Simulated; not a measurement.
All numbers below come from an electronic-structure code, DFT PBE, scalar-relativistic, plane waves, PAW. Settings: cutoff 420 eV, Γ-centred meshes spaced at most about 0.3 Å⁻¹, and about 0.25 Å⁻¹ or finer for metals (2π included), Gaussian smearing. No spin polarisation.

Temperature and zero-point effects are left out.

Compare these two cells of Ge3N, each relaxed at this level.

A.

```
Ge N
1.0
     5.13651    0.00000    0.00000
    -2.56825    4.44835    0.00000
     0.00000    0.00000    5.72283
Ge N
6 2
Direct
  0.33898 0.00000 0.25000
  0.33898 0.33898 0.75000
  0.00000 0.33898 0.25000
  0.66102 0.00000 0.75000
  0.66102 0.66102 0.25000
  0.00000 0.66102 0.75000
  0.00000 0.00000 0.00000
  0.00000 0.00000 0.50000
```

B.

```
Ge N
1.0
     2.64190    1.52530    2.75864
    -2.64190    1.52530    2.75864
     0.00000   -3.05061    2.75864
Ge N
3 1
Cartesian
  0.8323 -1.4417 4.1380
  -1.6647 0.0000 4.1380
  0.8323 1.4417 4.1380
  0.0000 0.0000 0.0000
```

Question: Which form is favoured at zero pressure, and by what margin per atom?

Answer: A is lower, by 33 meV/atom. A has space group P6_3/mcm (No. 193), 16.3 Å³/atom and no gap on its mesh; B has space group R32 (No. 155), 16.7 Å³/atom and no gap. Counting Ge atoms around N (those within 1.25 times the shortest such distance or 1.15 times the sum of covalent radii, 1.27 where that leaves under three; the shortest distance is added where it exceeds 1.18 times the sum of covalent radii), A has N 6 and B has N 6 from 2.3 Å. Even the lower one lies +0.70 eV/atom against the reference forms of the elements (uncorrected), so neither is stable at this level. In A, Ge is surrounded by 2 N at 2.25 Å; around N lie 6 Ge at 2.25 Å and 2 N at 2.86 Å. In B, Ge has 2 N at 2.28 Å; around N lie 6 Ge at 2.28 Å. Both come from invented guesses. The lowest form computed isn't among them: it has space group P-4m2 (No. 115), 17.9 Å³/atom and lies 298 meV/atom below the best shown.

In R32 an odd number of electrons in the primitive cell allows no gap without spin; a larger cell or a magnetic state could open one. Cells relaxed within their symmetry can be saddle points. Some candidate types were left out of the draw beforehand, so a known form may be missing.
